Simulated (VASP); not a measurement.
GeSe2:

```
Ge Se
1.0
     3.63276    0.00000    0.00000
    -1.81638    3.14606    0.00000
     0.00000    0.00000    6.38400
Ge Se
1 2
Cartesian
  0.0000 0.0000 0.0000
  1.8164 1.0487 4.8690
  0.0000 2.0974 1.5150
```

The cell was built by a generator and needn't be a form met in nature.

```yaml
Program: VASP 6.6.1
Task: relaxation of cell and atoms
Functional: PBE
Potentials_or_basis: VASP PAW PBE potentials, release 64 (Ge_d, Se)
Cutoff: 520 eV
k_mesh: 11 × 11 × 6
Occupations: gaussian, width 0.1 eV
Spin: no spin polarisation
```

At the start: pressure 0.4 GPa; volume 24.32 Å³/atom.

Where does the relaxation end?

Over 21 steps the energy falls by 2.5 meV/atom and the volume is 25.73 Å³/atom (+5.8 %); space group P-3m1 (No. 164, to 0.05 Å).

Step by step:
```csv
step,energy change (eV),largest force (eV/Å),pressure (GPa),volume (Å³)
1,0.0000,0.0276,0.44,72.96
2,-0.0008,0.0887,0.02,73.66
3,-0.0008,0.0920,-0.26,73.68
4,-0.0013,0.0123,0.12,73.26
5,-0.0014,0.0286,0.22,73.34
6,-0.0014,0.0360,0.06,73.38
7,-0.0014,0.0316,0.21,73.36
8,-0.0014,0.0337,0.14,73.37
9,-0.0018,0.0343,0.17,73.48
10,-0.0030,0.0373,0.20,73.82
11,-0.0047,0.0415,0.17,74.50
12,-0.0061,0.0462,0.22,75.84
13,-0.0067,0.0416,0.20,76.14
14,-0.0073,0.0295,-0.08,77.04
15,-0.0073,0.0273,-0.14,77.19
16,-0.0074,0.0004,-0.10,77.22
17,-0.0074,0.0036,-0.07,77.23
18,-0.0074,0.0060,0.07,77.14
19,-0.0075,0.0048,-0.07,77.18
20,-0.0075,0.0063,0.05,77.15
21,-0.0074,0.0054,-0.01,77.18
```

Final structure:
```xyz
3
Lattice="3.6306 0.0000 0.0000 -1.8153 3.1442 0.0000 0.0000 0.0000 6.7609" Properties=species:S:1:pos:R:3 pbc="T T T"
Ge    0.0000    0.0000    0.0000
Se    1.8153    1.0481    5.2401
Se    0.0000    2.0962    1.5207
```

Caveat: this functional lacks dispersion, which binds the layers, so the pressure and a relaxed spacing across them are unreliable.

The PBE cell relaxation behind this (3 atoms in its input) took 1.7 min of wall time on 4 MPI ranks of Intel Xeon 6975P-C (Granite Rapids). The command was `mpirun -np 4 vasp_std > vasp.out`. The host was shared with other jobs, which can slow a run.
